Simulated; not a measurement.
# PaBr4 under changes of volume

One of the cells (31.597 Å³/atom); the others are scaled copies at fixed shape and fractional positions:

```xyz
10
Lattice="-4.4423 4.4423 4.0030 4.4423 -4.4423 4.0030 4.4423 4.4423 -4.0030" Properties=species:S:1:pos:R:3 pbc="T T T"
Pa    0.0000    0.0000    0.0000
Pa    0.0000    4.4423    2.0015
Br    4.4423   -1.6658    3.4113
Br    4.4423    1.6658    3.4113
Br    1.6658    0.0000    5.4128
Br    2.7764    4.4423    1.4098
Br    4.4423    2.7764   -1.4098
Br    0.0000    1.6658    2.5931
Br    2.7764    0.0000    0.5916
Br    6.1081    0.0000    0.5916
```

The cell was built by a generator and needn't be a form met in nature.

- Program: an electronic-structure code
- Functional: PBE
- Potentials or basis: built-in PAW
- Cutoff: 420 eV (not typed: the program's choice for these potentials)
- k mesh: 5 × 5 × 5
- Occupations: fermi-dirac, width 0.05 eV
- Spin: no spin polarisation

```csv
volume (Å³/atom),energy over the lowest point (meV/atom),pressure (GPa),largest force (eV/Å)
29.739,?,?,?
30.358,13.03,2.8,0.250
30.978,4.64,1.7,0.118
31.597,0.44,0.6,0.004
32.217,0.00,-0.3,0.117
32.836,2.96,-1.1,0.223
```

Question: What does the run at 29.739 Å³/atom give?

Answer: Energy over the lowest point 26.06 meV/atom; pressure 4.1 GPa; largest force 0.391 eV/Å.

Worked out: A Birch-Murnaghan fit of order 3 (a polynomial in V^(-2/3)) to the other rows has its minimum at 31.98 Å³/atom with B0 = V·E''(V) = 47 GPa and B' = 4.3 at fixed shape and positions, which overstates the stiffness. It gives 26.04 meV/atom at 29.739 Å³/atom, against the run's 26.06, and -dE/dV = 4.0 GPa, against 4.1.

Energies are extrapolated to zero smearing.

Time and hardware: 6 timed runs behind this (PBE single point; inputs of 10 atoms) took 6.2 to 8.8 s of wall time each (median 7.1 s), on 4 threads of Arm Neoverse V1. Launch command: `dft run input.yaml --threads 4 --pin off --max-ram 10240MiB --backend cpu --events-out ev --progress --plain --runs-dir out`. The hosts were shared with other jobs. The program was a development build.
